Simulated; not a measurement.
Two states of TiTe

```yaml
crystal:
  lattice:
    - [3.87404, 0.00000, 0.00000]
    - [-1.93461, 3.43040, 0.00000]
    - [0.00000, 0.00000, 21.73799]
  atoms:
    - { symbol: Te, position: [0.95356, 0.98967, 0.53763] }
    - { symbol: Te, position: [0.99347, 0.98656, 0.39102] }
    - { symbol: Ti, position: [0.32821, 0.63974, 0.60898] }
    - { symbol: Ti, position: [0.65637, 0.32207, 0.46274] }
```

Level: r2SCAN, dipole correction along c; 500 eV; 5×5×1 (shifted by 0, 0.5, 0 steps) mesh; fermi-dirac occupations (width 0.1 eV); the program, fixed geometry.

State A: Ti3 up, Ti4 down (collinear spin). State B: no moments (no spin polarisation).

Q: Which state is lower, and how do they differ?

A: State A is lower by 117.8 meV an atom at zero smearing; in free energy at this smearing B lies +105.4 meV an atom from A.

```
state  free energy (meV/atom)  largest moment in a small sphere (μB)  net moment (μB/cell)           gap on mesh (eV)  pressure (GPa)  largest force (eV/Å)
    A                     0.0                                   1.69                  2.04                      metal             1.2                  1.53
    B                   105.4                                   0.00                  0.00  0.08 (under the smearing)             0.0                  1.92
```

Origin: a slab in vacuum, so it need not be a known compound. Caveats: the exchange-correlation potential is rough where the density is thin; the k mesh is coarse if the cell is a metal; atoms or cell far from equilibrium; stress is the mean over slab and vacuum.

Of two timed runs behind this (inputs of 4 atoms), the shorter took 1.7 min of wall time and the longer 3.8 min, on one thread (processor not recorded). The program was a development build.
